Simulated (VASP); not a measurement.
# Ni (Pm-3m) in VASP: notebook

One crystal, Ni, is run at these levels: LDA; tasks: single point.

All numbers are computed with VASP 6.6.1; they aren't measurements. Logs are shortened: lines on timing, memory, paths and dates and some standing lists are left out, and cuts for length are marked.

## (1) Starting point

It takes space group Pm-3m (No. 221, cubic). Conventional cell: a = 2.259 Å, b = 2.259 Å, c = 2.259 Å, α = 90.00°, β = 90.00°, γ = 90.00°. Ni (site symmetry m-3m) is surrounded by 6 Ni at 2.26 Å.

This isn't the form of Ni at room conditions, which is fcc.

## (2) Single point, LDA

File INCAR:

```
SYSTEM = Ni
PREC     = Accurate       ! precision mode
ENCUT    = 520            ! plane-wave cutoff, eV
EDIFF    = 1E-6           ! SCF threshold, eV
ISMEAR   = -1             ! smearing method
SIGMA    = 0.1            ! smearing width, eV
LREAL    = .FALSE.        ! projectors in reciprocal space
LASPH    = .TRUE.         ! aspherical terms in the spheres
NELM     = 80             ! most SCF steps
ALGO     = Normal         ! electronic algorithm
ISIF     = 2              ! what is computed and relaxed
LWAVE    = .FALSE.        ! write WAVECAR
LCHARG   = .FALSE.        ! write CHGCAR
NBANDS   = 11             ! bands
```

File KPOINTS:

```
regular mesh
0
G
  23 23 23
  0 0 0
```

File POSCAR:

```
Ni
1.0
    2.2588386216      0.0000000000      0.0000000000
    0.0000000000      2.2588386216      0.0000000000
    0.0000000000      0.0000000000      2.2588386216
Ni
1
Direct
    0.0000000000      0.0000000000      0.0000000000
```

Potentials or basis: VASP PAW LDA potentials, release 64 (Ni).

Run with:

```console
cat potpaw_LDA.64/Ni/POTCAR > POTCAR
mpirun -np 1 vasp_std > vasp.out
```

OUTCAR:

```text
SYSTEM = Ni
   PREC = Accurate
   ENCUT = 520
   EDIFF = 1E-6
   ISMEAR = -1
   LREAL = .FALSE.
   LASPH = .TRUE.
   NELM = 80
   ISIF = 2

 ion  position               nearest neighbor table
   1  0.000  0.000  0.000-

  LATTYP: Found a simple cubic cell.
 ALAT       =     2.2588386216

  Lattice vectors:

 A1 = (   2.2588386216,   0.0000000000,   0.0000000000)
 A2 = (   0.0000000000,   2.2588386216,   0.0000000000)
 A3 = (   0.0000000000,   0.0000000000,   2.2588386216)

Analysis of symmetry for initial positions (statically):
=====================================================================
 Subroutine PRICEL returns:
 Original cell was already a primitive cell.

 Routine SETGRP: Setting up the symmetry group for a
 simple cubic supercell.

 Subroutine GETGRP returns: Found 48 space group operations
 (whereof 48 operations were pure point group operations)
 out of a pool of 48 trial point group operations.

The static configuration has the point symmetry O_h .

Analysis of symmetry for dynamics (positions and initial velocities):
=====================================================================
 Subroutine PRICEL returns:
 Original cell was already a primitive cell.

 Routine SETGRP: Setting up the symmetry group for a
 simple cubic supercell.

 Subroutine GETGRP returns: Found 48 space group operations
 (whereof 48 operations were pure point group operations)
 out of a pool of 48 trial point group operations.

The dynamic configuration has the point symmetry O_h .

 Subroutine INISYM returns: Found 48 space group operations
 (whereof 48 operations are pure point group operations),
 and found     1 'primitive' translations

----------------------------------------------------------------------------------------

                                     Primitive cell

  volume of cell :      11.5254

  direct lattice vectors                    reciprocal lattice vectors
     2.258838622  0.000000000  0.000000000     0.442705375  0.000000000  0.000000000
     0.000000000  2.258838622  0.000000000     0.000000000  0.442705375  0.000000000
     0.000000000  0.000000000  2.258838622     0.000000000  0.000000000  0.442705375

  length of vectors
     2.258838622  2.258838622  2.258838622     0.442705375  0.442705375  0.442705375

  position of ions in fractional coordinates (direct lattice)
     0.000000000  0.000000000  0.000000000

  ion indices of the primitive-cell ions
   primitive index   ion index
                 1           1

----------------------------------------------------------------------------------------

 KPOINTS: regular mesh

Automatic generation of k-mesh.
 Grid dimensions read from file:
 generate k-points for:   23   23   23

 Generating k-lattice:

  Cartesian coordinates                     Fractional coordinates (reciprocal lattice)
     0.019248060  0.000000000  0.000000000     0.043478261  0.000000000  0.000000000
     0.000000000  0.019248060  0.000000000     0.000000000  0.043478261  0.000000000
     0.000000000  0.000000000  0.019248060     0.000000000  0.000000000  0.043478261

  Length of vectors
     0.019248060  0.019248060  0.019248060

  Shift w.r.t. Gamma in fractional coordinates (k-lattice)
     0.000000000  0.000000000  0.000000000

 Subroutine IBZKPT returns following result:
 ===========================================

 Found    364 irreducible k-points:

 Following reciprocal coordinates:
            Coordinates               Weight
  0.000000  0.000000  0.000000      1.000000
  0.043478  0.000000  0.000000      6.000000
  0.086957  0.000000  0.000000      6.000000
  0.130435  0.000000  0.000000      6.000000
  0.173913  0.000000  0.000000      6.000000
  0.217391  0.000000  0.000000      6.000000
[... 16 lines left out ...]
  0.478261  0.043478  0.000000     24.000000
  0.086957  0.086957  0.000000     12.000000
 [... further k-points ...]
   k-points           NKPTS =    364   k-points in BZ     NKDIM =    364   number of bands    NBANDS=     11
   number of dos      NEDOS =    301   number of ions     NIONS =      1
   total plane-waves  NPLWV =   5832
   dimension x,y,z NGX =    18 NGY =   18 NGZ =   18
   dimension x,y,z NGXF=    36 NGYF=   36 NGZF=   36
   ions per type =               1
   NGX,Y,Z   is equivalent  to a cutoff of  13.25, 13.25, 13.25 a.u.
   NGXF,Y,Z  is equivalent  to a cutoff of  26.50, 26.50, 26.50 a.u.
 SYSTEM =  Ni
   PREC   = accura    normal or accurate (medium, high low for compatibility)
   ISTART =      0    job   : 0-new  1-cont  2-samecut
   ICHARG =      2    charge: 1-file 2-atom 10-const
   ISPIN  =      1    spin polarized calculation?
   LNONCOLLINEAR =      F non collinear calculations
   LSORBIT =      F    spin-orbit coupling
   LASPH  =      T    aspherical Exc in radial PAW
   ENCUT  =  520.0 eV  38.22 Ry    6.18 a.u.   4.20  4.20  4.20*2*pi/ulx,y,z
   NELM   =     80;   NELMIN=  2; NELMDL= -5     # of ELM steps
   EDIFF  = 0.1E-05   stopping-criterion for ELM
   LREAL  =      F    real-space projection
   EDIFFG = 0.1E-04   stopping-criterion for IOM
   NSW    =      0    number of steps for IOM
   IBRION =     -1    ionic relax: 0-MD 1-quasi-New 2-CG
   NFREE  =      0    steps in history (QN), initial steepest desc. (CG)
   ISIF   =      2    stress and relaxation
   ISYM   =      2    0-nonsym 1-usesym 2-fastsym
   POTIM  = 0.5000    time-step for ionic-motion
   TEBEG  =    0.0;   TEEND  =   0.0 temperature during run
   PSTRESS=    0.0 pullay stress
   NELECT =      10.0000    total number of electrons
   NUPDOWN=      -1.0000    fix difference up-down
   EMIN   =  10.00;   EMAX   =-10.00  energy-range for DOS
   EFERMI =   0.00;   METHOD = LEGACY
   ISMEAR =    -1;   SIGMA  =   0.10  broadening in eV -4-tet -1-fermi 0-gaus
   EFERMI_NEDOS =   21; number of points for ismear=-14 and -15
   IALGO  =     38    algorithm
   IMIX   =      4    mixing-type and parameters
     AMIX     =   0.40;   BMIX     =  1.00
     AMIX_MAG =   1.60;   BMIX_MAG =  1.00
  volume/ion in A,a.u.               =      11.53        77.78
  Fermi-wavevector in a.u.,A,eV,Ry     =   1.561432  2.950678 33.171937  2.438069
  Thomas-Fermi vector in A             =   2.664498
   LORBIT       =      0    0 simple, 1 ext, 2 COOP (PROOUT), +10 PAW based schemes
   GGA     = CA    functional components
   LHFCALC =     F    Hartree Fock is set to
   AEXX    =    0.0000 exact exchange contribution
   IVDW    =     0    specifies the selected vdW correction
   LEPSILON=     F    determine dielectric tensor
   LRPA    =     F    only Hartree local field effects (RPA)
 non-spin polarized calculation
  energy-cutoff  :      520.00
  volume of cell :       11.53
 maximum number of plane-waves:       320
 NGX is ok and might be reduce to    18
   NGX =  9   NGY =  9   NGZ =  9

 number of electron      10.0000000 magnetization

 number of electron       9.9999995 magnetization

 Free energy of the ion-electron system (eV)
  ---------------------------------------------------
  ext. energy  EPLUGINS =         0.00000000
  ---------------------------------------------------
  free energy    TOTEN  =        -5.84882756 eV

  energy without entropy =       -5.77795261  energy(sigma->0) =       -5.81339009

 E-fermi :   8.2464     XC(G=0): -13.1685

 val. band max:        8.2463297642   @ k =   0.4348   0.0870   0.0870
 cond. band min:       8.2466755090   @ k =   0.4783   0.3478   0.2174
 fundamental gap:      0.0003457447
 Fermi energy:         8.2463769481

 k-point     1 :       0.0000    0.0000    0.0000
  band No.  band energies     occupation
      1      -0.2263      2.00000
      2       4.4775      2.00000
      3       4.4775      2.00000
      4       8.3229      0.63485
      5       8.3229      0.63485
      6       8.3229      0.63485
      7      28.7812      0.00000
      8      28.7812      0.00000
      9      28.7812      0.00000
     10      32.9156      0.00000
     11      32.9156      0.00000

 k-point     2 :       0.0435    0.0000    0.0000
  band No.  band energies     occupation
      1      -0.1665      2.00000
      2       4.4863      2.00000
      3       4.5062      2.00000
      4       8.2981      0.74682
      5       8.2981      0.74681
      6       8.3249      0.62635
      7      27.8953      0.00000
      8      28.8636      0.00000
      9      28.8636      0.00000
     10      32.9245      0.00000
     11      33.6030      0.00000

 k-point     3 :       0.0870    0.0000    0.0000
  band No.  band energies     occupation
      1       0.0116      2.00000
      2       4.5123      2.00000
      3       4.5913      2.00000
      4       8.2262      1.10077
      5       8.2262      1.10077
      6       8.3307      0.60178
      7      26.1499      0.00000
      8      29.1083      0.00000
      9      29.1083      0.00000
     10      32.9514      0.00000
     11      34.6146      0.00000

 k-point     4 :       0.1304    0.0000    0.0000
  band No.  band energies     occupation
      1       0.3032      2.00000
      2       4.5537      2.00000
      3       4.7296      2.00000
      4       8.1138      1.58014
      5       8.1138      1.58014
      6       8.3398      0.56397
      7      24.2307      0.00000
      8      29.5089      0.00000
      9      29.5089      0.00000
     10      32.9961      0.00000
     11      35.2305      0.00000
[... 239 lines left out ...]
 k-point    22 :       0.4348    0.0435    0.0000
  band No.  band energies     occupation
      1       3.9462      2.00000
      2       4.9790      2.00000
      3       6.5066      2.00000
      4       7.1585      1.99996
      5       7.4422      1.99936
      6       8.4041      0.34250
      7      13.2347      0.00000
      8      33.0034      0.00000
      9      35.0417      0.00000
     10      35.6790      0.00000
     11      36.4984      0.00000

 k-point    23 :       0.4783    0.0435    0.0000
  band No.  band energies     occupation
      1       4.1615      2.00000
      2       4.9984      2.00000
      3       6.5836      2.00000
      4       7.1177      1.99997
      5       7.5878      1.99724
      6       8.4081      0.33116
      7      12.6286      0.00000
      8      33.2951      0.00000
      9      35.5375      0.00000
     10      36.0741      0.00000
     11      36.6006      0.00000

 k-point    24 :       0.0870    0.0870    0.0000
  band No.  band energies     occupation
      1       0.2477      2.00000
      2       4.5858      2.00000
      3       4.6679      2.00000
      4       8.1271      1.53444
      5       8.2187      1.13753
      6       8.2511      0.97651
      7      26.1032      0.00000
      8      26.7538      0.00000
      9      29.4332      0.00000
     10      33.7756      0.00000
     11      36.1563      0.00000

 [... further k-points ...]

------------------------ aborting loop because EDIFF is reached ----------------------------------------

  FORCE on cell =-STRESS in cart. coord.  units (eV):
  Direction    XX          YY          ZZ          XY          YZ          ZX
  --------------------------------------------------------------------------------------
  -------------------------------------------------------------------------------------
  Total       -0.0115554     -0.0115554     -0.0115554     -0.0000000      0.0000000     -0.0000000
  in kB       -1.6063469     -1.6063469     -1.6063469     -0.0000000      0.0000000     -0.0000000
  external PRESSURE =      -1.6063469 kB  Pullay stress =       0.0000000 kB

 VOLUME and BASIS-vectors are now :
 -----------------------------------------------------------------------------
  energy-cutoff  :      520.00
  volume of cell :       11.53
      direct lattice vectors                 reciprocal lattice vectors
     2.258838622  0.000000000  0.000000000     0.442705375  0.000000000  0.000000000
     0.000000000  2.258838622  0.000000000     0.000000000  0.442705375  0.000000000
     0.000000000  0.000000000  2.258838622     0.000000000  0.000000000  0.442705375

 POSITION                                       TOTAL-FORCE (eV/Angst)
 -----------------------------------------------------------------------------------
      0.00000      0.00000      0.00000         0.000000      0.000000      0.000000
 -----------------------------------------------------------------------------------
    total drift:                                0.000000      0.000000      0.000000

  FREE ENERGIE OF THE ION-ELECTRON SYSTEM (eV)
  ---------------------------------------------------
  free  energy   TOTEN  =        -5.8488275555 eV

  energy  without entropy=       -5.7779526147  energy(sigma->0) =       -5.81339009
```

Run time: 57 s. Hardware: 1 thread of Intel Xeon Platinum 8175M at 2.50GHz (Skylake/Cascade Lake), shared host; peak memory 0.15 GiB.

Results:

| Item | Value |
| --- | --- |
| Free energy | -5.8488 eV |
| Pressure | -0.2 GPa |
| Band gap on the k mesh | none (metal or under the smearing width) |

Caveat: the run has no spin polarisation. Spin polarisation is off, so any magnetic state and its effect on volume and gap are missing.

## (3) Single point, LDA

This run uses another cell than the first one, of 12.45 Å³/atom, 1.080 times its volume.

File INCAR:

```
PREC = Accurate
ENCUT = 520
EDIFF = 1E-6
ISMEAR = -1
SIGMA = 0.1
LREAL = F
LASPH = T
NELM = 60
ALGO = Fast
ISIF = 2
LWAVE = F
LCHARG = F
GGA = CA
NBANDS = 11
```

File KPOINTS:

```
Automatic mesh
0
Gamma
  16 16 16
```

File POSCAR:

```
Ni
1.0
    2.3175358262      0.0000000000      0.0000000000
    0.0000000000      2.3175358262      0.0000000000
    0.0000000000      0.0000000000      2.3175358262
Ni
1
Direct
    0.0000000000      0.0000000000      0.0000000000
```

Potentials or basis: VASP PAW LDA potentials, release 64 (Ni).

Run with:

```console
cat potpaw_LDA.64/Ni/POTCAR > POTCAR
mpirun -np 1 vasp_std > vasp.out
```

Run time: 32 s. Hardware: 1 thread of Intel Xeon Platinum 8175M at 2.50GHz (Skylake/Cascade Lake), shared host; peak memory 0.13 GiB.

The run converged. Its results:

```
Free energy            : -5.8106 eV
Pressure               : -11.6 GPa
Band gap on the k mesh : none (metal or under the smearing width)
```

Levels at points of the mesh, in eV from the Fermi level:
| k point | band 2 | band 3 | band 4 | band 5 | band 6 | band 7 | band 8 | band 9 |
| --- | --- | --- | --- | --- | --- | --- | --- | --- |
| (0.00, 0.00, 0.00) | -3.39 | -3.39 | 0.06 | 0.06 | 0.06 | 19.60 | 19.60 | 19.60 |
| (0.50, 0.00, 0.00) | -2.95 | -1.02 | -1.02 | -0.94 | 0.15 | 3.89 | 24.73 | 26.93 |
| (0.50, 0.50, 0.00) | -2.61 | -0.80 | -0.80 | 0.74 | 5.29 | 5.29 | 11.49 | 11.65 |
| (0.50, 0.50, 0.50) | -2.98 | -2.98 | 0.80 | 0.80 | 11.86 | 11.86 | 11.86 | 14.11 |

Caveat: the run has no spin polarisation. Spin polarisation is off, so any magnetic state and its effect on volume and gap are missing.

## (4) Single point, LDA

This run uses another cell than the first one, of 12.91 Å³/atom, 1.120 times its volume.

File INCAR:

```
  PREC = Accurate
  ENCUT = 520
  EDIFF = 1E-6
  ISMEAR = -1
  SIGMA = 0.1
  LREAL = False
  LASPH = True
  NELM = 100
  ALGO = Normal
  ISIF = 2
  LWAVE = False
  LCHARG = False
  GGA = CA
  NBANDS = 11
```

File KPOINTS:

```
regular mesh
0
Gamma
  16 16 16
```

File POSCAR:

```
Ni
1.0
    2.3458012440      0.0000000000      0.0000000000
    0.0000000000      2.3458012440      0.0000000000
    0.0000000000      0.0000000000      2.3458012440
Ni
1
Direct
    0.0000000000      0.0000000000      0.0000000000
```

Run with:

```console
cat potpaw_LDA.64/Ni/POTCAR > POTCAR
mpirun -np 1 vasp_std > vasp.out
```

It took 29 s on 1 thread of Intel Xeon Platinum 8175M at 2.50GHz (Skylake/Cascade Lake), shared host; peak memory 0.13 GiB.

It converged, with:

```
Free energy            : -5.7697 eV
Pressure               : -16.2 GPa
Band gap on the k mesh : none (metal or under the smearing width)
```

Levels at points of the mesh, in eV from the Fermi level:
| k point | band 1 | band 2 | band 3 | band 4 | band 5 | band 6 | band 7 | band 8 | band 9 | band 10 |
| --- | --- | --- | --- | --- | --- | --- | --- | --- | --- | --- |
| (0.00, 0.00, 0.00) | -7.73 | -3.22 | -3.22 | 0.05 | 0.05 | 0.05 | 19.17 | 19.17 | 19.17 | 23.03 |
| (0.50, 0.00, 0.00) | -3.66 | -2.80 | -0.97 | -0.97 | -0.84 | 0.14 | 3.71 | 24.38 | 26.27 | 26.27 |
| (0.50, 0.50, 0.00) | -3.73 | -2.49 | -0.76 | -0.76 | 0.69 | 5.20 | 5.20 | 11.03 | 11.44 | 30.81 |
| (0.50, 0.50, 0.50) | -2.82 | -2.82 | -2.82 | 0.75 | 0.75 | 11.54 | 11.54 | 11.54 | 14.00 | 17.03 |

Caveat: so large a pressure means that the cell lies far from this level's equilibrium, or that cutoff or potentials fall short; the run has no spin polarisation.

## (5) The runs side by side

```tsv
cell	k mesh	gap on the mesh (eV)	pressure (GPa)
Pm-3m, 11.53 Å³/atom	23 × 23 × 23	none	-0.2
Pm-3m, 12.45 Å³/atom	16 × 16 × 16	none	-11.6
Pm-3m, 12.91 Å³/atom	16 × 16 × 16	none	-16.2
```

Alike in all rows: task single point; level LDA; potentials or basis VASP PAW LDA potentials, release 64 (Ni); no spin polarisation; cutoff (eV) 520; smearing fermi-dirac 0.1 eV.

Every run on the cell as given and a fine mesh finds a metal.

Caveats: the run has no spin polarisation; so large a pressure means that the cell lies far from this level's equilibrium, or that cutoff or potentials fall short (some runs).

Total energies depend on the potentials used, so only differences within one code and one set of settings carry meaning.
